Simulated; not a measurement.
## TaNO at a changed volume — ¹⁷O NMR of the central transition

Cell: a COD entry, relaxed with PBE at fixed cell and then changed (volume scaled by 0.94, ions relaxed).

Space group P2_1/c (No. 14); a = 4.8881, b = 4.9469, c = 5.0938 Å, β = 99.80°.

```
site  Wyckoff  site symmetry       x       y       z
  Ta       4e              1  0.2949  0.0460  0.2150
   N       4e              1  0.4357  0.7564  0.4831
   O       4e              1  0.0638  0.3309  0.3406
```

One atom of each set is listed.

Level of theory: DFT, PBE, plane waves and PAW, scalar-relativistic, 420 eV cutoff, Γ-centred 6×6×6 k-points, Fermi–Dirac smearing 0.02 eV.

¹⁷O has I = 5/2 and Q = -25.58 mb (Pyykkö 2018); at 11.7 T its Larmor frequency is ν₀ = 67.6 MHz. Only the quadrupole interaction is simulated: positions count from each site's isotropic chemical shift, and J coupling is left out, as are shift anisotropy and dipolar coupling, which fast spinning averages.

Simulated pattern of one O site (fast magic-angle spinning, Gaussian broadening 0.01 kHz):

offset (kHz), height and a bar:
```
  -0.6756          0 
  -0.6527          0 
  -0.6298          7 ##
  -0.6069          8 ##
  -0.5840         10 ###
  -0.5611         19 ######
  -0.5382         20 ######
  -0.5153         21 ######
  -0.4924         22 #######
  -0.4695         23 #######
  -0.4466         24 #######
  -0.4237         27 ########
  -0.4008         29 #########
  -0.3779         33 ##########
  -0.3550         57 #################
  -0.3321        100 ##############################
  -0.3092         76 #######################
  -0.2863         73 ######################
  -0.2634         87 ##########################
  -0.2405         69 #####################
  -0.2176         55 #################
  -0.1947         48 ##############
  -0.1718         43 #############
  -0.1489         40 ############
  -0.1260         37 ###########
  -0.1031         34 ##########
  -0.0802         32 ##########
  -0.0573         31 #########
  -0.0344         29 #########
  -0.0115         22 #######
   0.0114          0 
   0.0343          0
```

(1) Which |C_Q| and η does the pattern imply?

## Answers

(1) The pattern spans 0.636 kHz before broadening and its centre of gravity is at -0.279 kHz, which fixes P_Q; the places of the horns and steps fix η. That gives P_Q = 1.77 MHz, |C_Q| = 1.62 MHz and η = 0.76. The sign of C_Q can't be read from the pattern.

Without spin–orbit coupling the gradients at and beside Ta can be off by some per cent, at some sites by more. At this changed cell the PBE pressure is 23 GPa.

Time and hardware: the run behind this (12 atoms in its input) took 45 s on 4 threads of Arm Neoverse V1, with a peak memory of 0.85 GiB. Launch command: `dft run input.yaml --threads 4 --pin off --max-ram 8192MiB --backend cpu --events-out ev --progress --plain --runs-dir out`. The host was shared, so the time is rough. The program was a development build.
